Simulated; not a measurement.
# Pd3PtS8: stable or not

It was reached by relaxing an invented guess, and it needn't be the stable form of this composition.

Theory: DFT PBE, scalar-relativistic, plane waves, PAW. The final run on the 12-atom cell used 420 eV, a Γ-centred 6×6×4 mesh, 0.02 eV smearing and no spin polarisation.

```cif
data_structure
_symmetry_space_group_name_H-M 'P-1'
_symmetry_Int_Tables_number 2
_cell_length_a 5.4863
_cell_length_b 5.5774
_cell_length_c 9.0139
_cell_angle_alpha 90.508
_cell_angle_beta 90.435
_cell_angle_gamma 90.034
_cell_volume 275.80
loop_
_atom_site_label
_atom_site_type_symbol
_atom_site_symmetry_multiplicity
_atom_site_Wyckoff_symbol
_atom_site_fract_x
_atom_site_fract_y
_atom_site_fract_z
_atom_site_occupancy
Pd1 Pd 1 a 0.00000 0.00000 0.00000 1
Pd2 Pd 1 f 0.50000 0.00000 0.50000 1
Pd3 Pd 1 g 0.00000 0.50000 0.50000 1
Pt1 Pt 1 e 0.50000 0.50000 0.00000 1
S1 S 2 i 0.89577 0.11237 0.57006 1
S2 S 2 i 0.60588 0.88718 0.07047 1
S3 S 2 i 0.39400 0.38760 0.43001 1
S4 S 2 i 0.10740 0.61081 0.93026 1
```

Formation energies are uncorrected and refer to the elements' standard structures at the same level.

**Question.** These tests were run: energy against the elements; phonons at Γ. What do they show?

**Answer.**

| test | result |
| --- | --- |
| energy against the elements | −0.299 eV/atom |
| phonons at Γ | lowest optical mode 10 cm⁻¹ |

It fails none of these tests. Other phases of the system weren't compared here, so this isn't yet thermodynamic stability. Phonons away from Γ weren't computed.

No dispersion correction is applied, so the spacing and binding between layers, chains or molecules are poorly described. These runs have no spin–orbit coupling, which can matter for Pt. The reference form of S is held partly by dispersion forces, which this level lacks. The run for the phonons used a 6×6×4 k mesh.

Wall times, where recorded: PBE single point (2 runs, 12 atoms), 11 to 44 s each; PBE cell relaxation (2 runs, 12 atoms), 91 s to 4.9 min each; PBE phonon run, 47 min. They ran on 4 threads of Intel Xeon at 2.5 GHz (Skylake/Cascade Lake). Launch command: `dft run input.yaml --threads 4 --pin off --max-ram 8192MiB --backend cpu --events-out ev --progress --plain --runs-dir out`. Each time covers all that its run computed. The hosts were shared, so the times are rough. The program was a development build.
